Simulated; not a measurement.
Input

```yaml
crystal:
  lattice:
    - [3.9754003593, 0.0, 0.0]
    - [-1.9877001796, 3.4427977014, 0.0]
    - [0.0, 0.0, 13.0256563765]
  atoms:
    - { symbol: Ca, position: [0.0, 0.0, 0.0] }
    - { symbol: Ca, position: [0.0, 0.0, 0.5] }
    - { symbol: Ca, position: [0.3333333333, 0.6666666667, 0.25] }
    - { symbol: Ca, position: [0.6666666667, 0.3333333333, 0.75] }
hamiltonian:
  xc: rpbe
  pseudopotentials:
    kind: paw
    paw:
      Ca: "pseudopotentials/Ca.paw"
basis:
  ecutwfc: 420
  fft_grid_basis: typed
kpoints:
  mp_grid: { grid: [12, 12, 4], shift: [0, 0, 0] }
magnetization:
  spin_polarized: false
scf:
  occupations: { method: fermi_dirac, width: 0.1 }
```

and its output:

```
Engine: dft, x86_64-unknown-linux-gnu
Pseudopotentials: kind: paw
Pseudopotential: Ca, paw, valence charge 10, recommended cutoff 420 eV (normal) 
Functional definition: RPBE
  parameter kappa = 0.804
  parameter beta = 0.06672455060314922
  exchange = rpbe_x(kappa = kappa, mu = beta*pi^2/3)
  correlation = pbe_c(beta = beta)
Crystal: 4 atoms, lattice volume = 178.276 Å³
Basis set: ecut = 420 eV, 3523 PW (Γ)
Bands: 24, of which v1, the nominal top of the filled ones, is band 20 counted from 1 (19 counted from 0)
Symmetry: 24 space group operations
Space group: P63/mmc (ITA 194), of the structure as read, at distance tolerance 5.6e-5 Å
k-points: 57 of 576
Non-local potential: Ca, projectors of the file, l = 0: 3, l = 1: 2, l = 2: 2
PAW form: soft (Blöchl's): semilocal exchange-correlation on the pseudo side does not see the compensation charge
PAW frozen core: Ca, regenerated for the run's functional, and the local potential with it (the file was generated under x = pbe(κ = 0.804, μ = 0.2195149727645171), c = pbe(β = 0.06672455060314922))
PAW one-centre angular grid: Ca, 110 points (default); XC on 64 Gauss nodes
Initial density: superposition of atomic densities (neutral atoms: chi_scale 0, normalization atom), corrected by the library's trained network
Initial wavefunctions: pseudopotential atomic-orbital guess
Functional: x = rpbe, c = pbe(β = 0.06672455060314922)
SCF iter   1: F=—  HF=-7284.926560 eV  |F-HF|=—  |Δ(HF+E_count)|=         —  Δρ=1.74e-3  dr2=5.89e-3  ethr=1.77e-3  ⟨swp⟩=8.7  Hψ=14729  notcnv=0
automatic band count: the SCF goes on with 28 bands, as 24 were too few: the levels above may hold too much charge
SCF iter   2: F=—  HF=-7284.929616 eV  |F-HF|=—  |Δ(HF+E_count)|=   3.06e-3  Δρ=1.10e-3  dr2=2.74e-3  ethr=1.47e-5  ⟨swp⟩=1.9  Hψ=2180  notcnv=0
SCF iter   3: F=—  HF=-7284.930494 eV  |F-HF|=—  |Δ(HF+E_count)|=   8.78e-4  Δρ=2.29e-4  dr2=1.57e-4  ethr=6.84e-6  ⟨swp⟩=2.0  Hψ=1819  notcnv=0
SCF iter   4: F=—  HF=-7284.930467 eV  |F-HF|=—  |Δ(HF+E_count)|=   2.70e-5  Δρ=9.19e-5  dr2=1.43e-5  ethr=3.93e-7  ⟨swp⟩=2.6  Hψ=2409  notcnv=0
SCF iter   5: F=—  HF=-7284.930470 eV  |F-HF|=—  |Δ(HF+E_count)|=   2.44e-6  Δρ=1.09e-5  dr2=1.76e-7  ethr=3.57e-8  ⟨swp⟩=2.0  Hψ=1930  notcnv=0
SCF iter   6: F=-7284.930470 eV  HF=-7284.930470 eV  |F-HF|=6.00e-9  |Δ(HF+E_count)|=   1.27e-7  Δρ=2.55e-6  dr2=1.60e-8  ethr=2.50e-10  ⟨swp⟩=2.2  Hψ=3055  notcnv=0
SCF 1 converged in 6 iterations: F = -7284.930470 eV  dr2 = 1.60e-8
SCF converged after 6 iterations
Free energy (F): -7284.930470 eV
Harris-Foulkes:  -7284.930470 eV  (|F-HF|=6.00e-9)
Internal energy: -7284.756080 eV  (E = F + TS)
E sigma→0 (E₀):  -7284.843275 eV
Entropy (-TS):   -0.174390 eV (-43.598 meV/atom)
Fermi energy:    4.698747 eV
--- Per-component energies (eV) ---
  E_band       = -717.443692
  E_kinetic    = 1101.162879
  E_local      = -3457.229498  (includes V_loc(G=0)·N_el)
  E_nonlocal   = 249.904968
  E_hartree    = 1160.742752
  E_xc         = -545.480702
  E_vxc        = -677.394859  (∫ρ·V_xc dr)
  E_paw        = -3447.612761  (= ΣΔE_a)
  E_vpaw       = -255.375215  (= ΣTr[D̂ρ^β])
  E_aug_tail   = -0.000026  (compensation charges beyond the density's cutoff)
  E_ewald      = -2346.038727
  E_core_change = -0.204966  (= ΣΔE_core)
  E_smearing   = -0.174390  (= −TS)
  E_closure    = -0.000000  (closes the sum)
  Σ components = -7284.930470   (vs F -7284.930470, Δ=0.00e0)
```

Time and hardware: the run behind this (4 atoms in its input) took 6.2 s (wall time) on 2 threads of Intel Xeon Platinum 8175M (Skylake/Cascade Lake). The host was shared with other jobs. The program was a development build.
